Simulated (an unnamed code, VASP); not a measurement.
# Ni in VASP and in the unnamed code

```xyz
2
Lattice="2.3765 0.0000 0.0000 -1.1882 2.0581 0.0000 0.0000 0.0000 3.9074" Properties=species:S:1:pos:R:3 pbc="T T T"
Ni    0.0000    1.3721    0.9769
Ni    1.1882    0.6860    2.9306
```

Alike in both runs: task single point; functional PBEsol; k mesh 17 × 17 × 9; occupations fermi-dirac, width 0.1 eV; no spin polarisation.

|  | VASP | unnamed code |
| --- | --- | --- |
| version | VASP 6.6.1 | unnamed code |
| potentials or method | VASP PAW PBE potentials, release 64 (Ni) | plane waves (420 eV) with PAW, scalar-relativistic |
| plane-wave cutoff (eV) | 520 | 420 |
| valence electrons in the cell | 20 | 36 |

The unnamed code gave:

| Quantity | Value |
| --- | --- |
| pressure (GPa) | 23.5 |
| largest component of the traceless stress (GPa) | 0.08 |

Question: Estimate VASP's values.

Answer: Pressure (GPa): 23.0; largest component of the traceless stress (GPa): 0.02.

With one functional, cell and mesh, what is left measures potentials, basis and numerics. The two sets of potentials don't hold the same shells in valence. The unnamed code warned: «pseudo_functional_mismatch».

Caveats: so large a pressure means that the cell lies far from this level's equilibrium, or that cutoff or potentials fall short (VASP); the potentials were made for another functional, which shifts forces and pressure (VASP); the run has no spin polarisation. Spin polarisation is off, so any magnetic state and its effect on volume and gap are missing.
